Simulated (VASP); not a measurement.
## VASP 6.6.1 run: BaF₂

INCAR

```
LASPH = .TRUE.
ISIF = 2
LCHARG = .FALSE.
IBRION = -1
ENCUT = 520
ISMEAR = -1
NBANDS = 52
LREAL = .FALSE.
SIGMA = 0.02
NSW = 0
GGA = PE
NELM = 91
ADDGRID = .TRUE.
EDIFF = 1E-7
LWAVE = .FALSE.
PREC = Accurate
```

KPOINTS

```
KPOINTS created by Atomic Simulation Environment
0
Gamma
8 8 8
0 0 0
```

POSCAR

```
Ba F
 1.0000000000000000
     0.0000000000000000    3.1900786851000000    3.1900786851000000
     3.1900786851000000    0.0000000000000000    3.1900786851000000
     3.1900786851000000    3.1900786851000000    0.0000000000000000
 Ba  F
   1   2
Cartesian
  0.0000000000000000  0.0000000000000000  0.0000000000000000
  1.5950393425500000  1.5950393425500000  1.5950393425500000
  4.7851180276500003  4.7851180276500003  4.7851180276500003
```

The recommended PBE PAW datasets give the neutral cell 24 valence electrons.

Command

```
mpirun -np 1 vasp_std
```

Task: How does this run end, and what does it give?

Result: It converged. Results: gap between bands v and c on the k mesh 6.39 eV; least direct gap on the k mesh 6.43 eV; pressure -2.2 GPa. Band v is the last that the valence electrons fill when counted band by band, and c is the next.

OSZICAR

```
N       E                     dE             d eps       ncg     rms          rms(c)
DAV:   1     0.138437530482E+03    0.13844E+03   -0.10455E+04  3016   0.426E+02
DAV:   2    -0.137374091606E+02   -0.15217E+03   -0.14533E+03  3672   0.144E+02
DAV:   3    -0.188964156605E+02   -0.51590E+01   -0.51057E+01  3776   0.209E+01
DAV:   4    -0.189346234657E+02   -0.38208E-01   -0.38199E-01  3584   0.191E+00
DAV:   5    -0.189347512785E+02   -0.12781E-03   -0.12781E-03  3504   0.100E-01    0.828E+00
DAV:   6    -0.171147694341E+02    0.18200E+01   -0.34744E+00  3316   0.738E+00    0.374E+00
DAV:   7    -0.170859744734E+02    0.28795E-01   -0.10384E-01  3652   0.114E+00    0.204E+00
DAV:   8    -0.171046555155E+02   -0.18681E-01   -0.70552E-02  3276   0.109E+00    0.292E-01
DAV:   9    -0.171077421229E+02   -0.30866E-02   -0.15415E-03  3560   0.143E-01    0.141E-01
DAV:  10    -0.171115184177E+02   -0.37763E-02   -0.11855E-03  3232   0.123E-01    0.328E-02
DAV:  11    -0.171115455705E+02   -0.27153E-04   -0.69324E-05  3696   0.284E-02    0.149E-02
DAV:  12    -0.171115721536E+02   -0.26583E-04   -0.17409E-05  3288   0.131E-02    0.333E-03
DAV:  13    -0.171115730385E+02   -0.88494E-06   -0.38189E-07  3688   0.282E-03    0.328E-03
DAV:  14    -0.171115731210E+02   -0.82466E-07   -0.16039E-07  3248   0.140E-03
   1 F= -.17111573E+02 E0= -.17111573E+02  d E =-.233935E-12
```

Standard output (part)

```
POSCAR found type information on POSCAR BaF
 POSCAR found :  2 types and       3 ions
 LDA part: xc-table for (Slater+PW92), standard interpolation
 POSCAR, INCAR and KPOINTS ok, starting setup
 WAVECAR not read
 entering main loop
```

On sound settings PBE gives a gap of 6.39 eV on its mesh and a pressure of -2.2 GPa for the intended cell.

Cost: the VASP run behind this (3 atoms in its input) took 88 s of wall time on one MPI rank of Intel Xeon Platinum 8488C. The host was shared, so the time is rough.
